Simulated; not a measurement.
# Formation energy of HgPd (Potarite)

```xyz
2
Lattice="3.0798 0.0000 0.0000 0.0000 3.0798 0.0000 0.0000 0.0000 3.7973" Properties=species:S:1:pos:R:3 pbc="T T T"
Hg    0.0000    0.0000    0.0000
Pd    1.5399    1.5399    1.8987
```

The cell comes from a relaxation on PAW files under the same functional, begun from a database entry that needn't be the ground state.

Computed with an electronic-structure code; functional PBE, scalar-relativistic. Settings: a Γ-centred 14×14×11 k mesh, Fermi–Dirac smearing of 0.05 eV, no spin polarisation. Methods: LAPW: all electrons, basis error target 0.5 meV/atom; PAW: frozen-core files, cutoff 420 eV; norm-conserving: pseudopotentials, cutoff 1116 eV.

The elements are taken as Hg alpha-Hg, Pd fcc, each relaxed on PAW files under the same functional and computed by the same method as the compound; zero-point and thermal terms are left out.

Spin–orbit coupling is left out, which matters for the heavy atoms. The norm-conserving files are those that the library serves for this functional.

(1) Give the formation energy by each method, with the residual pressure at this cell and the LAPW gap.

(2) Give the LAPW value for one formula unit in kJ/mol.

(3) How does the cell move when LAPW relaxes it further?

Results:

(1) 

| method | ΔE(formation) (eV/atom) | P at this cell (GPa) | gap (eV) |
| --- | --- | --- | --- |
| LAPW | -0.183 | -0.07 | 0.00 |
| PAW | -0.184 | -0.02 | – |
| norm-conserving | -0.181 | 0.00 | – |

(2) -0.183 eV/atom × 2 atoms × 96.485 kJ/(mol·eV) = -35.3 kJ/mol, at zero temperature and without zero-point motion.

(3) The volume goes from 18.009 to 17.998 Å³/atom (-0.07 %).

Cost: 4 timed runs behind this (inputs of 2 atoms) took 2.1 to 49 s of wall time each, on 2 threads of AMD EPYC 9R45 (Zen 5). Launch command: `dft run input.yaml --threads 2 --pin off --max-ram 5120MiB --backend cpu --events-out ev --progress --plain --runs-dir out`. The hosts were shared with other jobs. The program was a development build.
